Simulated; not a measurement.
## Cu started on a Si site in chalcopyrite CdSiP2, 64 atoms, charge 0

Theory: DFT, PBEsol, PAW, plane waves.

Command:

```sh
dft run in.yaml --threads 8 --pin off --max-ram 118750MiB --runs-dir r --events-out ev --progress --plain --backend cuda --devices 0, --max-vram 170GiB
```

The input less its lattice and atoms (starting moments on atoms near the defect: 1 μB in all):

```yaml
crystal:
  symmetry: { detect: false }
kpoints:
  mp_grid: { grid: [1, 1, 1], shift: [0.25, 0.25, 0.25] }
hamiltonian:
  xc: pbesol
magnetization:
  spin_polarized: true
scf:
  occupations: { method: fermi_dirac, width: 0.01 }
relax:
  f_tol: 0.03
  max_steps: 80
  escape_saddle: false
  adjacent_minimum: "off"
output:
  forces: true
  eigenvalues: true
  populations: true
```

Start:

```xyz
64
Lattice="11.2895 -0.0001 0.0000 -0.0001 11.2895 0.0000 0.0000 0.0000 10.5006" Properties=species:S:1:pos:R:3 pbc="T T T"
Cd   11.2667    0.0162    0.0174
Cd   11.2837    5.6304   10.4914
Cd    5.6501   11.2736   10.4860
Cd    5.6758    5.6607    0.0236
Cd   11.2831    2.8335    2.6557
Cd    0.0047    8.4420    2.6212
Cd    5.6335    2.8350    2.6435
Cd    5.6371    8.4691    2.6105
Cd    2.8240    0.0155    7.8834
Cd    2.8405    5.6405    7.8561
Cd    8.4526    0.0132    7.8468
Cd    8.4637    5.6342    7.8464
Cd    2.8465    2.8368    5.2862
Cd    2.7784    8.4666    5.2502
Cd    8.4343    2.8178    5.2352
Cd    8.4641    8.4557    5.2673
Si   11.2822   11.2850    5.2237
Si    0.0071    5.6442    5.2107
Si    5.6539   11.2850    5.2479
Si    2.8595    0.0117    2.6551
Si    2.8086    5.6387    2.6300
Si    8.4767    0.0105    2.6235
Si    8.4745    5.6518    2.6128
Si    2.8285    2.7947    0.0065
Si    2.8115    8.4836    0.0081
Si    8.4709    2.8443    0.0205
Si    8.4573    8.4777    0.0055
Si   11.2725    2.8491    7.8784
Si   11.2335    8.4763    7.8653
Si    5.6708    2.8533    7.8725
Si    5.6491    8.4782    7.8452
Cu    5.6566    5.6092    5.2541
P     1.6274    1.3691    1.3161
P     1.6369    7.0699    1.3121
P     7.2618    1.4174    1.3217
P     7.2744    7.1001    1.2890
P     1.2086    1.4350    6.5492
P     1.2081    7.0466    6.5901
P     6.8079    1.4232    6.5519
P     6.8202    7.0323    6.5479
P     4.0203    4.2220    1.2937
P     3.9801    9.9135    1.3070
P     9.6217    4.2445    1.3241
P     9.6022    9.8972    1.3363
P     4.2536    1.1921    3.9461
P     4.2253    6.8387    3.9240
P     9.8462    1.1434    3.9037
P     9.8766    6.8065    3.9318
P     1.4179    4.4394    3.9451
P     1.4245   10.1249    3.9562
P     7.1022    4.4696    3.9543
P     7.0253   10.1012    3.9060
P     1.4371    3.9486    9.1787
P     1.4024    9.6461    9.2389
P     7.0594    4.0078    9.1880
P     7.0339    9.6117    9.1573
P     4.4745    4.2236    6.5722
P     4.4637    9.8847    6.5617
P    10.1226    4.2169    6.5944
P    10.1242    9.8515    6.5588
P     4.2186    1.6627    9.1721
P     4.2421    7.2751    9.1976
P     9.8395    1.6729    9.1731
P     9.8543    7.2811    9.2082
```

Steps:

```tsv
step	energy less the first (eV)	largest force component (eV/Å)
start	0.000	0.898
1	-0.460	0.448
2	-0.503	0.334
3	-0.535	0.027
```

A structure on the way, about -0.50 eV from the start:

```
Cd Si Cu P
1.0
    11.28946   -0.00006   -0.00003
    -0.00006   11.28946   -0.00003
    -0.00003   -0.00003   10.50063
Cd Si Cu P
16 15 1 32
Direct
  0.99921 0.00047 0.00079
  0.99871 0.49794 0.99707
  0.49810 0.00033 0.00593
  0.50017 0.49934 0.00217
  0.00023 0.24861 0.25146
  0.99891 0.74887 0.25282
  0.50147 0.25365 0.25021
  0.49997 0.74848 0.25324
  0.25163 0.00103 0.74797
  0.25336 0.50121 0.75273
  0.74979 0.00013 0.75197
  0.75088 0.50648 0.74982
  0.25311 0.24995 0.49970
  0.25257 0.74906 0.49537
  0.74614 0.25582 0.49725
  0.75055 0.74437 0.51505
  0.99928 0.00100 0.49970
  0.00069 0.50017 0.49881
  0.50041 0.99912 0.49956
  0.24989 0.00057 0.25024
  0.24617 0.50257 0.24527
  0.74920 0.99834 0.25135
  0.74790 0.49822 0.25170
  0.25115 0.24938 0.99842
  0.24975 0.74883 0.99781
  0.75000 0.25045 0.99943
  0.75113 0.75208 0.99946
  0.99911 0.24992 0.74542
  0.00368 0.75168 0.74913
  0.50140 0.25158 0.74722
  0.50674 0.75143 0.75007
  0.49404 0.50665 0.50212
  0.14585 0.12448 0.12397
  0.14076 0.62544 0.12023
  0.64660 0.12441 0.12577
  0.64733 0.62504 0.12492
  0.10464 0.12535 0.62193
  0.10573 0.62398 0.62369
  0.60470 0.12476 0.62265
  0.59634 0.61873 0.62680
  0.35109 0.37426 0.12372
  0.35219 0.87164 0.12707
  0.85428 0.37375 0.12542
  0.85453 0.87428 0.12639
  0.37633 0.10329 0.37246
  0.37154 0.59659 0.37077
  0.87251 0.10403 0.37569
  0.87205 0.60327 0.37620
  0.12485 0.39596 0.37451
  0.12364 0.89629 0.37489
  0.61841 0.39807 0.37418
  0.62672 0.89141 0.37927
  0.12416 0.35239 0.87153
  0.12584 0.85617 0.87421
  0.62521 0.35496 0.87337
  0.62363 0.85797 0.87953
  0.39437 0.37284 0.62384
  0.39716 0.87352 0.62468
  0.89404 0.37694 0.62444
  0.89769 0.87624 0.62598
  0.37631 0.14501 0.87450
  0.37809 0.64794 0.87539
  0.87555 0.14736 0.87459
  0.87714 0.64883 0.87541
```

End:

```
Cd Si Cu P
1.0
    11.28946   -0.00006   -0.00003
    -0.00006   11.28946   -0.00003
    -0.00003   -0.00003   10.50063
Cd Si Cu P
16 15 1 32
Direct
  0.99975 0.00025 0.00119
  0.99895 0.49860 0.99726
  0.49916 0.00006 0.00462
  0.50000 0.50027 0.00175
  0.00046 0.24964 0.25245
  0.99911 0.74927 0.25211
  0.50129 0.25272 0.24906
  0.49977 0.74837 0.25197
  0.25136 0.00023 0.74805
  0.25267 0.50091 0.75256
  0.74989 0.00071 0.75087
  0.75009 0.50481 0.75154
  0.25214 0.25008 0.50208
  0.25290 0.74774 0.49626
  0.74733 0.25435 0.49735
  0.74972 0.74624 0.50969
  0.99944 0.00008 0.49970
  0.00109 0.49966 0.49840
  0.49924 0.00009 0.49936
  0.25009 0.00083 0.25052
  0.24697 0.50269 0.24499
  0.74986 0.99869 0.25101
  0.74852 0.49817 0.25173
  0.25084 0.24990 0.99864
  0.24941 0.74929 0.99780
  0.75054 0.25007 0.99953
  0.75062 0.75125 0.99987
  0.99872 0.25006 0.74591
  0.00246 0.75091 0.74899
  0.50032 0.25122 0.74852
  0.50531 0.75166 0.75013
  0.49582 0.50540 0.50205
  0.14581 0.12519 0.12475
  0.14143 0.62560 0.12037
  0.64654 0.12422 0.12538
  0.64700 0.62476 0.12559
  0.10379 0.12434 0.62292
  0.10575 0.62325 0.62433
  0.60379 0.12520 0.62302
  0.59884 0.62191 0.62780
  0.35182 0.37469 0.12326
  0.35239 0.87288 0.12631
  0.85447 0.37379 0.12502
  0.85421 0.87427 0.12564
  0.37512 0.10460 0.37288
  0.37220 0.59741 0.37101
  0.87335 0.10379 0.37562
  0.87292 0.60320 0.37626
  0.12671 0.39617 0.37464
  0.12445 0.89593 0.37528
  0.61949 0.39798 0.37420
  0.62472 0.89330 0.37769
  0.12360 0.35242 0.87218
  0.12527 0.85552 0.87389
  0.62440 0.35402 0.87479
  0.62433 0.85721 0.87861
  0.39527 0.37470 0.62467
  0.39680 0.87344 0.62390
  0.89428 0.37672 0.62436
  0.89714 0.87543 0.62604
  0.37531 0.14451 0.87529
  0.37723 0.64768 0.87511
  0.87565 0.14622 0.87467
  0.87673 0.64837 0.87580
```

The calculation finished and met its thresholds.

Time: 6.6 s of wall time on one NVIDIA GB200 with 8 processor threads, on a host shared with other runs; peak host memory 2.1 GiB.

Task: How much energy did the relaxation gain, and which atom moved most?

Result: 0.53 eV in 3 steps, from a start with small random displacements; atom 32 (Cu) moved 0.11 Å, the median atom 0.04 Å (drift of the whole cell removed).

The moment started at 1 μB and ended at 1.0 μB; no other spin state is shown. The one k point has no symmetry partners, which can distort the end along one axis.
